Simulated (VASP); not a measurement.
# InGaAs2 (R3m) in VASP: a series of runs, part 2 of 2

VASP 6.6.1.

**5. Band structure, PBEsol, non-collinear spin, zero start, spin-orbit coupling**

This run uses another cell than the first one, of 25.45 Å³/atom, 0.986 times its volume.

POSCAR

```
InGaAs2                                 
1.0
    0.0000000000     -2.9388372662     -2.9388372662
   -2.9388372662      0.0000000000     -2.9388372662
    2.9492481152      2.9492481152     -5.8880853715
  In              Ga              As            
     1     1     2
Direct
     0.4993288339048327    0.4993288339048327    0.5020134982855147
     0.0000631295374393    0.0000631295374393    0.9998106113876699
     0.8802419810460499    0.8802419810460499    0.3592740568619918
     0.3703660555116780    0.3703660555116780    0.8889018334648237
```

INCAR.step1

```
SYSTEM = InGaAs2
PREC = Accurate ; ENCUT = 520
EDIFF = 1E-6 ; ISMEAR = 0
SIGMA = 0.02 ; LREAL = .FALSE.
LASPH = .TRUE. ; NELM = 100
ALGO = Normal ; ISIF = 2
LWAVE = .FALSE. ; LCHARG = .TRUE.
LNONCOLLINEAR = .TRUE. ; MAGMOM = 0 0 0 0 0 0 0 0 0 0 0 0
LORBIT = 11 ; LSORBIT = .TRUE.
GGA_COMPAT = .FALSE. ; GGA = PS
NBANDS = 50 ; KPAR = 4
```

KPOINTS.step1

```
Automatic mesh
0
G
  9 9 9
  0 0 0
```

INCAR.step2

```
SYSTEM = InGaAs2
PREC = Accurate ; ENCUT = 520
EDIFF = 1E-6 ; ISMEAR = 0
SIGMA = 0.05 ; LREAL = .FALSE.
LASPH = .TRUE. ; NELM = 100
ALGO = Normal ; ISIF = 2
LWAVE = .FALSE. ; LCHARG = .FALSE.
LNONCOLLINEAR = .TRUE. ; MAGMOM = 0 0 0 0 0 0 0 0 0 0 0 0
LORBIT = 11 ; LSORBIT = .TRUE.
GGA_COMPAT = .FALSE. ; GGA = PS
NBANDS = 50 ; ICHARG = 11
KPAR = 4
```

KPOINTS.step2

```
path GLB1,BZGX,QFP1Z,LP
20
line-mode
reciprocal
 0.0000000000  0.0000000000  0.0000000000  G
 0.0000000000 -0.5000000000  0.0000000000  L

 0.0000000000 -0.5000000000  0.0000000000  L
 0.3750000001 -0.3125000000  0.1875000000  B1

 0.3125000000 -0.3125000000  0.5000000000  B
 0.0000000000  0.0000000000  0.5000000000  Z

 0.0000000000  0.0000000000  0.5000000000  Z
 0.0000000000  0.0000000000  0.0000000000  G

 0.0000000000  0.0000000000  0.0000000000  G
 0.3437500000 -0.3437500000  0.0000000000  X

 0.3437500000 -0.3125000000  0.3437500000  Q
 0.5000000000  0.0000000000  0.5000000000  F

 0.5000000000  0.0000000000  0.5000000000  F
 0.4687499999  0.0000000000  0.6562500000  P1

 0.4687499999  0.0000000000  0.6562500000  P1
 0.0000000000  0.0000000000  0.5000000000  Z

 0.0000000000 -0.5000000000  0.0000000000  L
 0.0000000000 -0.4687499999  0.3437500000  P
```

Started as:

```sh
> cat potpaw_PBE.64/In_d/POTCAR potpaw_PBE.64/Ga_d/POTCAR potpaw_PBE.64/As/POTCAR > POTCAR
> cp INCAR.step1 INCAR
> cp KPOINTS.step1 KPOINTS
> mpirun -np 4 vasp_ncl > vasp.out
> cp INCAR.step2 INCAR
> cp KPOINTS.step2 KPOINTS
> mpirun -np 4 vasp_ncl > vasp.out
```

Wall time 8.1 min (4 MPI ranks of Intel Xeon 6975P-C (Granite Rapids), shared host); peak memory 1.4 GiB.

Results (log left out):

* Net moment: 0.00 μB per cell

Moments on the atoms (μB; x, y, z):
```
In  0.00 0.00 0.00
Ga  0.00 0.00 0.00
As  0.00 0.00 0.00
As  0.00 0.00 0.00
```

Caveat: the log is that of the step along the path at fixed density, whose energy, stress, charges and moments have no meaning; the PAW data sets were made with another functional, which shifts forces and pressure a little.

**6. Band structure, HSE06**

This run uses another cell than the first one, of 25.45 Å³/atom, 0.986 times its volume.

POSCAR is that of step 5.

INCAR.step1

```
SYSTEM = InGaAs2
PREC = Accurate ; ENCUT = 520
EDIFF = 1E-5 ; ISMEAR = 0
SIGMA = 0.02 ; LREAL = .FALSE.
LASPH = .TRUE. ; NELM = 100
ALGO = Normal ; ISIF = 2
LWAVE = .TRUE. ; LCHARG = .FALSE.
NBANDS = 26 ; GGA = PE
KPAR = 4
```

INCAR.step2

```
SYSTEM = InGaAs2
PREC = Accurate ; ENCUT = 520
EDIFF = 1E-6 ; ISMEAR = 0
SIGMA = 0.02 ; LREAL = .FALSE.
LASPH = .TRUE. ; NELM = 100
ALGO = Normal ; ISIF = 2
LWAVE = .FALSE. ; LCHARG = .FALSE.
GGA = PE ; LHFCALC = .TRUE.
HFSCREEN = 0.2 ; PRECFOCK = Fast
NBANDS = 26 ; ISTART = 1
KPAR = 4
```

KPOINTS

```
Automatic mesh
0
G
  6 6 6
  0 0 0
```

KPOINTS_OPT

```
path GLB1,BZGX,QFP1Z,LP
12
line-mode
reciprocal
 0.0000000000  0.0000000000  0.0000000000  G
 0.0000000000 -0.5000000000  0.0000000000  L

 0.0000000000 -0.5000000000  0.0000000000  L
 0.3750000001 -0.3125000000  0.1875000000  B1

 0.3125000000 -0.3125000000  0.5000000000  B
 0.0000000000  0.0000000000  0.5000000000  Z

 0.0000000000  0.0000000000  0.5000000000  Z
 0.0000000000  0.0000000000  0.0000000000  G

 0.0000000000  0.0000000000  0.0000000000  G
 0.3437500000 -0.3437500000  0.0000000000  X

 0.3437500000 -0.3125000000  0.3437500000  Q
 0.5000000000  0.0000000000  0.5000000000  F

 0.5000000000  0.0000000000  0.5000000000  F
 0.4687499999  0.0000000000  0.6562500000  P1

 0.4687499999  0.0000000000  0.6562500000  P1
 0.0000000000  0.0000000000  0.5000000000  Z

 0.0000000000 -0.5000000000  0.0000000000  L
 0.0000000000 -0.4687499999  0.3437500000  P
```

Potentials or basis: VASP PAW PBE potentials, release 64 (In_d, Ga_d, As).

Started as:

```sh
> cat potpaw_PBE.64/In_d/POTCAR potpaw_PBE.64/Ga_d/POTCAR potpaw_PBE.64/As/POTCAR > POTCAR
> cp INCAR.step1 INCAR
> mpirun -np 4 vasp_std > vasp.out
> cp INCAR.step2 INCAR
> mpirun -np 4 vasp_std > vasp.out
```

It took 2.6 h on 4 MPI ranks of Intel Xeon 6975P-C (Granite Rapids), shared host; peak memory 0.64 GiB.

It converged, with:

```yaml
Free_energy: -19.0090 eV
Pressure: 0.4 GPa
Largest_force: 0.041 eV/Å
Band_gap_on_the_k_mesh: 0.47 eV, direct
Band_gap_along_the_path: 0.47 eV, direct
```

Forces on the atoms (eV/Å):
```
In  -0.023 -0.023  0.023
Ga   0.015  0.015 -0.015
As   0.024  0.024 -0.024
As  -0.016 -0.016  0.016
```

Levels at the corners of the path, in eV from the valence-band top:
| point | band 16 | band 17 | band 18 | band 19 | band 20 | band 21 |
| --- | --- | --- | --- | --- | --- | --- |
| Γ | -0.20 | 0.00 | 0.00 | 0.47 | 1.79 | 4.44 |
| L | -3.20 | -2.37 | -1.80 | 2.42 | 3.28 | 5.08 |
| L | -3.20 | -2.37 | -1.80 | 2.42 | 3.28 | 5.08 |
| B1 | -3.59 | -2.31 | -2.07 | 3.03 | 3.15 | 5.56 |
| B | -3.59 | -2.31 | -2.07 | 3.03 | 3.15 | 5.56 |
| Z | -1.06 | -0.43 | -0.43 | 1.30 | 2.61 | 4.99 |
| Z | -1.06 | -0.43 | -0.43 | 1.30 | 2.61 | 4.99 |
| Γ | -0.20 | 0.00 | 0.00 | 0.47 | 1.79 | 4.44 |
| Γ | -0.20 | 0.00 | 0.00 | 0.47 | 1.79 | 4.44 |
| X | -3.52 | -2.41 | -2.06 | 2.79 | 4.03 | 4.76 |
| Q | -3.52 | -2.41 | -2.06 | 2.79 | 4.03 | 4.76 |
| F | -2.77 | -1.24 | -1.14 | 1.46 | 2.04 | 2.48 |
| F | -2.77 | -1.24 | -1.14 | 1.46 | 2.04 | 2.48 |
| P1 | -2.71 | -1.92 | -1.27 | 1.92 | 2.37 | 2.79 |
| P1 | -2.71 | -1.92 | -1.27 | 1.92 | 2.37 | 2.79 |
| Z | -1.06 | -0.43 | -0.43 | 1.30 | 2.61 | 4.99 |
| L | -3.20 | -2.37 | -1.80 | 2.42 | 3.28 | 5.08 |
| P | -2.71 | -1.92 | -1.27 | 1.92 | 2.37 | 2.79 |

Caveat: the PAW data sets were made with another functional, which shifts forces and pressure a little; spin-orbit coupling is left out, which moves the levels of the heavy elements.

**7. The runs side by side**

```tsv
level	potentials or basis	spin	cell	k mesh	cutoff (eV)	grid for exact exchange (PRECFOCK)	screening parameter	mesh quality	gap on the mesh (eV)
PBEsol	VASP PAW PBE potentials, release 64 (In_d, Ga_d, As)	off	R3m, 25.82 Å³/atom	3 × 3 × 3	520	-	-	coarse	0.17
LDA	VASP PAW LDA potentials, release 64 (In_d, Ga_d, As)	off	R3m, 24.73 Å³/atom	5 × 5 × 5	300	-	-	not flagged	-
PBEsol	VASP PAW PBE potentials, release 64 (In_d, Ga_d, As)	off	R3m, 25.45 Å³/atom	9 × 9 × 9	520	-	-	not flagged	-
PBEsol	VASP PAW PBE potentials, release 64 (In_d, Ga_d, As)	non-collinear, zero start, SOC	R3m, 25.45 Å³/atom	9 × 9 × 9	520	-	-	not flagged	-
HSE06	VASP PAW PBE potentials, release 64 (In_d, Ga_d, As)	off	R3m, 25.45 Å³/atom	6 × 6 × 6	520	Fast	0.2 1/A	not flagged	0.47
```

Alike in all rows: task band structure; smearing gaussian 0.02 eV.

Caveats: some runs use coarse meshes; the PAW data sets were made with another functional, which shifts forces and pressure a little (some runs); spin-orbit coupling is left out, which moves the levels of the heavy elements (some runs); the cutoff is under 1.25 times the usual one of these potentials, so pressure, stress and relaxed cells hold a basis-set (Pulay) error (some runs).

Absolute energies hang on the potentials; compare differences alone.
